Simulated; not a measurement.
Level of theory: DFT PBE, scalar-relativistic, plane waves, PAW, and for the lanthanide a 4f-in-core norm-conserving potential. Settings: cutoff 690 eV, Γ-centred meshes spaced at most about 0.3 Å⁻¹, and about 0.25 Å⁻¹ or finer for metals (2π included), Gaussian smearing. No spin polarisation in the final relaxations.

These are static total energies at zero pressure.

Compare these two cells of SmAs, each relaxed at this level.

A.

Space group Pm-3m (No. 221). a = 3.632 Å, b = 3.632 Å, c = 3.632 Å, α = 90.00°, β = 90.00°, γ = 90.00°
```csv
atom,site,symmetry,x,y,z
Sm,1a,m-3m,0.0000,0.0000,0.0000
As,1b,m-3m,0.5000,0.5000,0.5000
```

B.

Space group Cmmm (No. 65). a = 4.498 Å, b = 5.756 Å, c = 3.825 Å, α = 90.00°, β = 90.00°, γ = 90.00°
```tsv
atom	site	symmetry	x	y	z
Sm	2a	mmm	0.0000	0.0000	0.0000
As	2c	mmm	0.5000	0.0000	0.5000
```

Question: Which would you expect to be lower, and how large is the difference?

Answer: B is lower, by 65 meV/atom. A has the caesium chloride type, space group Pm-3m (No. 221), 24.0 Å³/atom and no gap on its mesh; B has space group Cmmm (No. 65), 24.8 Å³/atom and no gap. Counting As atoms around Sm (those within 1.25 times the shortest such distance or 1.15 times the sum of covalent radii, 1.27 where that leaves under three; a plus sign parts nearer from farther groups), A has Sm 8 and B has Sm 4+4. The lower one is the more open, so pressure narrows the difference. Both come from invented guesses. A third cell relaxed alike, in Fm-3m, lies 0.40 eV/atom below the lower of the two. The part of the Crystallography Open Database at hand lists SmAs in space group No. 225; sharing a group (Fm-3m) doesn't make a cell the listed structure.

Cells relaxed within their symmetry can be saddle points.

The lanthanide is trivalent by construction, without f bands, f moments or other valences.

Cost: 3 of the runs behind this (PBE cell relaxation; inputs of 2 atoms) took 55 s to 17 min of wall time each, on one thread of Arm Neoverse V1. Launch command: `dft run input.yaml --threads 1 --pin off --max-ram 2560MiB --backend cpu --events-out ev --progress --plain --runs-dir out`. The hosts were shared, and the program was a development build.
